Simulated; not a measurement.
Trial structures of Be2ZnTe2O: starts and ends

Computed with an electronic-structure code, DFT PBE, scalar-relativistic, plane waves, PAW. Settings: cutoff 420 eV, Γ-centred meshes spaced at most about 0.3 Å⁻¹, and about 0.25 Å⁻¹ or finer for metals (2π included), Gaussian smearing. No spin polarisation in the final relaxations.

Each guess was relaxed in cell and atoms at zero pressure, within the symmetry of its start. All energies are static (0 K, no zero-point motion). Coordination counts O or Te atoms around Be and Zn (for each partner element, those within 1.25 times its shortest distance or 1.15 times the sum of covalent radii, where it is the nearest in units of that sum or under 1.3; a plus sign parts groups by distance over the sum of covalent radii; the shortest distance is added where it exceeds 1.18 times the sum of covalent radii).

| guess | made from | start group | V start (Å³/atom) | end group | V end (Å³/atom) | coordination at the end | gap on mesh (eV) | E over the lowest end (meV/atom) |
| --- | --- | --- | --- | --- | --- | --- | --- | --- |
| 1 | CeB2Rh2C type | I4/mmm | 15.8 | I4/mmm | 20.7 | Be 1+4, Zn 8 from 3.6 Å | 0 | 0 |
| 2 | LiYCu2P2 type | P-3m1 | 16.0 | P-3m1 | 16.2 | Be 3, Zn 6 | 0 | 389 |
| 3 | random cell | P-3m1 | 20.3 | P-3m1 | 20.8 | Be 3, Zn 2 | 0 | 588 |
| 4 | random cell | I4/mmm | 21.6 | I4/mmm | 21.4 | Be 4, Zn 2 from 3.2 Å | 0 | 776 |
| 5 | CeAlCu2Ni2 type | Cmmm | 17.2 | Cmmm | 17.3 | Be 4, Zn 4 | 0 | 733 |
| 6 | random cell | P6/mmm | 19.3 | ? | ? | ? | ? | ? |

Guess 6 as it starts:

Space group P6/mmm (No. 191). a = 5.027 Å, b = 5.027 Å, c = 5.284 Å, α = 90.00°, β = 90.00°, γ = 120.00°
```tsv
atom	site	symmetry	x	y	z
Be	2c	-6m2	0.3333	0.6667	0.0000
Zn	1b	6/mmm	0.0000	0.0000	0.5000
Te	2d	-6m2	0.3333	0.6667	0.5000
O	1a	6/mmm	0.0000	0.0000	0.0000
```

Q: Fill in the missing row: what does this guess relax into, and where does it rank?

A: It ends in space group P6/mmm (No. 191), with a = 7.490 Å, c = 4.109 Å, 33.3 Å³/atom and a gap of 0.27 eV. It lies 0.88 eV/atom over the lowest end, above guess 4 and so the highest of the set. The shortest distance is 2.05 Å (Be–Te and Zn–O) in this end and 1.43 Å (Be–O) in the lowest (guess 1).

```
CELL_PARAMETERS angstrom
7.48995 0.00000 0.00000
-3.74497 6.48649 0.00000
0.00000 0.00000 4.10929
ATOMIC_POSITIONS crystal
Be 0.33333 0.66667 0.00000
Be 0.66667 0.33333 0.00000
Zn 0.00000 0.00000 0.50000
Te 0.33333 0.66667 0.50000
Te 0.66667 0.33333 0.50000
O 0.00000 0.00000 0.00000
```

Energies over the elements count from the elements' standard structures at the same level (O₂ as a molecule), with no fitted energy shifts.

Q: Is the lowest end bound against the elements?

A: Yes: its formation energy is −0.44 eV/atom. A negative formation energy is needed for stability but isn't enough: competing phases decide.

Weakly bound directions are ill-defined at this level, which has no dispersion term (P6/mmm), and this can change margins and order among such cells. These runs have no spin–orbit coupling, which can matter for Te. Kohn–Sham gaps at this level usually fall short of measured ones. The missing spin–orbit coupling can work the other way here. The reference form of Te is held partly by dispersion forces, which this level lacks. Cells relaxed within their symmetry can be saddle points. A lower structure may well exist outside this small set. Some candidate types were left out of the draw beforehand, so a known form may be missing.

Run times: 6 of the runs behind this (PBE cell relaxation; inputs of 6 atoms) took 64 s to 3 min of wall time each (median 2.5 min), on one thread of Intel Xeon Platinum 8259CL (Skylake/Cascade Lake). Launch command: `dft run input.yaml --threads 1 --pin off --max-ram 2560MiB --backend cpu --events-out ev --progress --plain --runs-dir out`. The hosts were shared, and the program was a development build.
